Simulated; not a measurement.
Theory: DFT PBE, scalar-relativistic, plane waves, PAW. Settings: cutoff 420 eV, Γ-centred meshes spaced at most about 0.3 Å⁻¹, and about 0.25 Å⁻¹ or finer for metals (2π included), Gaussian smearing. Spin is collinear in cells that carry moments; the others ran without spin or lost their moments.

Each guess is relaxed in cell and atoms at zero pressure, on a coarse mesh first where it starts far from rest and then on a converged one. The steps can't lower the symmetry of the start, but it can rise. Energies are static (0 K, no zero-point motion).

Two unrelaxed guesses for CaPtC4N4:

Guess 1.

```cif
data_structure
_symmetry_space_group_name_H-M 'Cmmm'
_symmetry_Int_Tables_number 65
_cell_length_a 6.8252
_cell_length_b 7.4720
_cell_length_c 7.4720
_cell_angle_alpha 90.000
_cell_angle_beta 90.000
_cell_angle_gamma 90.000
_cell_volume 381.05
loop_
_atom_site_label
_atom_site_type_symbol
_atom_site_symmetry_multiplicity
_atom_site_Wyckoff_symbol
_atom_site_fract_x
_atom_site_fract_y
_atom_site_fract_z
_atom_site_occupancy
Ca1 Ca 2 a 0.00000 0.00000 0.00000 1
Pt1 Pt 2 c 0.50000 0.00000 0.50000 1
C1 C 8 n 0.50000 0.30070 0.80070 1
N1 N 8 n 0.50000 0.18998 0.68998 1
```

Guess 2.

```cif
data_structure
_symmetry_space_group_name_H-M 'P-43m'
_symmetry_Int_Tables_number 215
_cell_length_a 6.1009
_cell_length_b 6.1009
_cell_length_c 6.1009
_cell_angle_alpha 90.000
_cell_angle_beta 90.000
_cell_angle_gamma 90.000
_cell_volume 227.08
loop_
_atom_site_label
_atom_site_type_symbol
_atom_site_symmetry_multiplicity
_atom_site_Wyckoff_symbol
_atom_site_fract_x
_atom_site_fract_y
_atom_site_fract_z
_atom_site_occupancy
Ca1 Ca 1 a 0.00000 0.00000 0.00000 1
Pt1 Pt 1 b 0.50000 0.50000 0.50000 1
C1 C 4 e 0.19930 0.19930 0.19930 1
N1 N 4 e 0.31002 0.31002 0.31002 1
```

Problem. Where do they end, and which end is lower?

Solution. Guess 1 ends lower, by 0.35 eV/atom. Guess 1: Cmmm at 19.1 Å³/atom → Cmmm at 24.7 Å³/atom; Guess 2: P-43m at 22.7 Å³/atom → P-43m at 29.0 Å³/atom. The shortest distance is 1.17 Å (C–N) in the end of guess 1 and 1.17 Å (C–N) in the end of guess 2. End of guess 1. Conventional cell: a = 7.777 Å, b = 8.121 Å, c = 7.816 Å. Ca is surrounded by 4 C at 2.51 Å; Pt has 4 N at 1.95 Å; around C lie 1 N at 1.17 Å and 1 Ca at 2.51 Å; N is surrounded by 1 C at 1.17 Å and 1 Pt at 1.95 Å. End of guess 2. Conventional cell: a = 6.619 Å. Ca has 4 C at 2.50 Å; C is surrounded by 1 N at 1.17 Å and 1 Ca at 2.50 Å; Pt is surrounded by 4 N at 2.06 Å; N is surrounded by 1 C at 1.17 Å and 1 Pt at 2.06 Å.

Ends held by symmetry can be saddle points. Even the lowest of the cells shown lies +0.21 eV/atom against the elements. Weakly bound directions are ill-defined at this level, which has no dispersion term (Cmmm), and this can change margins and order among such cells. These runs have no spin–orbit coupling, which can matter for Pt. The magnetic state reached may not be the lowest. Some types were kept out of the candidates beforehand, so the set may lack a known form.
